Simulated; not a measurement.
This is a relaxation of cell and atoms with a plane-wave code on AlGaN2 in the borrowed AlCuO2 type (No. 166); the level of theory is PBEsol. It starts from a guessed cell.

```yaml
crystal:
  lattice:
    - [1.46924518, 0.8482691, 5.83950987]
    - [-1.46924518, 0.8482691, 5.83950987]
    - [0.0, -1.6965382, 5.83950987]
  atoms:
    - { symbol: Al, position: [0.5, 0.5, 0.5] }
    - { symbol: Ga, position: [0.0, 0.0, 0.0] }
    - { symbol: "N", position: [0.89010528, 0.89010528, 0.89010528] }
    - { symbol: "N", position: [0.10989472, 0.10989472, 0.10989472] }
kpoints:
  mp_grid: { grid: [8, 8, 8] }
hamiltonian:
  xc: pbesol
scf:
  occupations: { method: fermi_dirac, width: 0.03 }
relax:
  f_tol: 0.01
  cell: {}
  max_steps: 120
```

The trajectory has 13 recorded frames, each with positions in Å and forces in eV/Å. The last, and any step after a large change of cell, is solved on a basis re-selected at its cell; pressure is positive in compression.

Step 1: energy 0.0 meV/atom from step 1, largest force component 1.968 eV/Å, pressure +0.25 GPa
```xyz
4
Lattice="1.4692 0.8483 5.8395 -1.4692 0.8483 5.8395 0.0000 -1.6965 5.8395" Properties=species:S:1:pos:R:3:forces:R:3 pbc="T T T"
Al    0.0000    0.0000    8.7593    0.0000    0.0000    0.0000
Ga    0.0000    0.0000    0.0000    0.0000    0.0000    0.0000
N     0.0000    0.0000   15.5933    0.0000    0.0000    1.9679
N     0.0000    0.0000    1.9252    0.0000    0.0000   -1.9679
```

Step 2: energy -88.0 meV/atom from step 1, largest force component 2.072 eV/Å, pressure -0.36 GPa
```xyz
4
Lattice="1.5141 0.8741 5.6178 -1.5141 0.8741 5.6178 0.0000 -1.7483 5.6178" Properties=species:S:1:pos:R:3:forces:R:3 pbc="T T T"
Al    0.0000    0.0000    8.4267    0.0000    0.0000    0.0000
Ga    0.0000    0.0000    0.0000    0.0000    0.0000    0.0000
N     0.0000    0.0000   14.9938    0.0000    0.0000    2.0718
N     0.0000    0.0000    1.8597    0.0000    0.0000   -2.0718
```

Step 3: energy -111.0 meV/atom from step 1, largest force component 2.316 eV/Å, pressure +11.85 GPa
```xyz
4
Lattice="1.5395 0.8888 5.3330 -1.5395 0.8888 5.3330 0.0000 -1.7776 5.3330" Properties=species:S:1:pos:R:3:forces:R:3 pbc="T T T"
Al    0.0000    0.0000    7.9995    0.0000    0.0000    0.0000
Ga    0.0000    0.0000    0.0000    0.0000    0.0000    0.0000
N     0.0000    0.0000   14.3257    0.0000    0.0000   -2.3162
N     0.0000    0.0000    1.6733    0.0000    0.0000    2.3162
```

Step 4: energy -149.1 meV/atom from step 1, largest force component 0.557 eV/Å, pressure -1.91 GPa
```xyz
4
Lattice="1.5439 0.8914 5.5268 -1.5439 0.8914 5.5268 0.0000 -1.7828 5.5268" Properties=species:S:1:pos:R:3:forces:R:3 pbc="T T T"
Al    0.0000    0.0000    8.2902    0.0000    0.0000    0.0000
Ga    0.0000    0.0000    0.0000    0.0000    0.0000    0.0000
N     0.0000    0.0000   14.7996    0.0000    0.0000    0.5566
N     0.0000    0.0000    1.7808    0.0000    0.0000   -0.5566
```

Question: Estimate where the relaxation ends.

Answer:
Step 5: energy -149.3 meV/atom from step 1, largest force component 0.002 eV/Å, pressure -2.22 GPa
```xyz
4
Lattice="1.5748 0.9092 5.4261 -1.5748 0.9092 5.4261 0.0000 -1.8184 5.4261" Properties=species:S:1:pos:R:3:forces:R:3 pbc="T T T"
Al    0.0000    0.0000    8.1391    0.0000    0.0000    0.0000
Ga    0.0000    0.0000    0.0000    0.0000    0.0000    0.0000
N     0.0000    0.0000   14.5281    0.0000    0.0000    0.0021
N     0.0000    0.0000    1.7501    0.0000    0.0000   -0.0021
```

Step 6: energy -154.9 meV/atom from step 1, largest force component 0.041 eV/Å, pressure -0.38 GPa
```xyz
4
Lattice="1.5531 0.8967 5.4657 -1.5531 0.8967 5.4657 0.0000 -1.7934 5.4657" Properties=species:S:1:pos:R:3:forces:R:3 pbc="T T T"
Al    0.0000    0.0000    8.1986    0.0000    0.0000    0.0000
Ga    0.0000    0.0000    0.0000    0.0000    0.0000    0.0000
N     0.0000    0.0000   14.6432    0.0000    0.0000    0.0412
N     0.0000    0.0000    1.7540    0.0000    0.0000   -0.0412
```

Step 7: energy -155.0 meV/atom from step 1, largest force component 0.001 eV/Å, pressure +0.04 GPa
```xyz
4
Lattice="1.5525 0.8963 5.4600 -1.5525 0.8963 5.4600 0.0000 -1.7926 5.4600" Properties=species:S:1:pos:R:3:forces:R:3 pbc="T T T"
Al    0.0000    0.0000    8.1900    0.0000    0.0000    0.0000
Ga    0.0000    0.0000    0.0000    0.0000    0.0000    0.0000
N     0.0000    0.0000   14.6284    0.0000    0.0000    0.0012
N     0.0000    0.0000    1.7516    0.0000    0.0000   -0.0012
```

Step 8: energy -155.0 meV/atom from step 1, largest force component 0.000 eV/Å, pressure 0.00 GPa
```xyz
4
Lattice="1.5525 0.8964 5.4606 -1.5525 0.8964 5.4606 0.0000 -1.7927 5.4606" Properties=species:S:1:pos:R:3:forces:R:3 pbc="T T T"
Al    0.0000    0.0000    8.1909    0.0000    0.0000    0.0000
Ga    0.0000    0.0000    0.0000    0.0000    0.0000    0.0000
N     0.0000    0.0000   14.6302    0.0000    0.0000   -0.0003
N     0.0000    0.0000    1.7517    0.0000    0.0000    0.0003
```

Step 9: energy -160.1 meV/atom from step 1, largest force component 0.000 eV/Å, pressure +0.56 GPa
```xyz
4
Lattice="1.5525 0.8964 5.4606 -1.5525 0.8964 5.4606 0.0000 -1.7927 5.4606" Properties=species:S:1:pos:R:3:forces:R:3 pbc="T T T"
Al    0.0000    0.0000    8.1909    0.0000    0.0000    0.0000
Ga    0.0000    0.0000    0.0000    0.0000    0.0000    0.0000
N     0.0000    0.0000   14.6302    0.0000    0.0000    0.0002
N     0.0000    0.0000    1.7517    0.0000    0.0000   -0.0002
```

Step 10: energy -160.1 meV/atom from step 1, largest force component 0.000 eV/Å, pressure +0.02 GPa
```xyz
4
Lattice="1.5569 0.8989 5.4564 -1.5569 0.8989 5.4564 0.0000 -1.7978 5.4564" Properties=species:S:1:pos:R:3:forces:R:3 pbc="T T T"
Al    0.0000    0.0000    8.1846    0.0000    0.0000    0.0000
Ga    0.0000    0.0000    0.0000    0.0000    0.0000    0.0000
N     0.0000    0.0000   14.6173    0.0000    0.0000   -0.0004
N     0.0000    0.0000    1.7518    0.0000    0.0000    0.0004
```

Step 11: energy -160.3 meV/atom from step 1, largest force component 0.000 eV/Å, pressure +0.05 GPa
```xyz
4
Lattice="1.5569 0.8989 5.4564 -1.5569 0.8989 5.4564 0.0000 -1.7978 5.4564" Properties=species:S:1:pos:R:3:forces:R:3 pbc="T T T"
Al    0.0000    0.0000    8.1846    0.0000    0.0000    0.0000
Ga    0.0000    0.0000    0.0000    0.0000    0.0000    0.0000
N     0.0000    0.0000   14.6173    0.0000    0.0000   -0.0004
N     0.0000    0.0000    1.7518    0.0000    0.0000    0.0004
```

Step 12: energy -160.3 meV/atom from step 1, largest force component 0.000 eV/Å, pressure 0.00 GPa
```xyz
4
Lattice="1.5572 0.8990 5.4565 -1.5572 0.8990 5.4565 0.0000 -1.7980 5.4565" Properties=species:S:1:pos:R:3:forces:R:3 pbc="T T T"
Al    0.0000    0.0000    8.1848    0.0000    0.0000    0.0000
Ga    0.0000    0.0000    0.0000    0.0000    0.0000    0.0000
N     0.0000    0.0000   14.6177    0.0000    0.0000   -0.0002
N     0.0000    0.0000    1.7519    0.0000    0.0000    0.0002
```

Step 13: energy -160.3 meV/atom from step 1, largest force component 0.000 eV/Å, pressure 0.00 GPa
```xyz
4
Lattice="1.5572 0.8990 5.4565 -1.5572 0.8990 5.4565 0.0000 -1.7980 5.4565" Properties=species:S:1:pos:R:3:forces:R:3 pbc="T T T"
Al    0.0000    0.0000    8.1848    0.0000    0.0000    0.0000
Ga    0.0000    0.0000    0.0000    0.0000    0.0000    0.0000
N     0.0000    0.0000   14.6177    0.0000    0.0000   -0.0002
N     0.0000    0.0000    1.7519    0.0000    0.0000    0.0002
```

In 10 steps the volume changed by +5.0 %; between the first SCF and the last, each on a basis chosen for its cell, the energy fell by 160 meV an atom. Final cell: space group R-3m (No. 166), trigonal; a = 3.114 Å, c = 16.370 Å in the conventional setting, 11.46 Å³ an atom. Al is surrounded by 6 N at 2.05 Å; Ga is surrounded by 2 N at 1.75 Å; N is surrounded by 1 Ga at 1.75 Å and 3 Al at 2.05 Å.

Command: `dft run input.yaml --threads 2 --pin off --max-ram 2211MiB --backend cpu --events-out ev --progress --plain --runs-dir out`. Wall time 37 s on 2 threads of Intel(R) Xeon(R) Processor @ 2.50GHz (Skylake/Cascade Lake), with other jobs on the host, load about 0.9 per core; peak host memory 0.4 GiB.

The calculation is spin-unpolarised, and the structure need not be a phase that has been made.
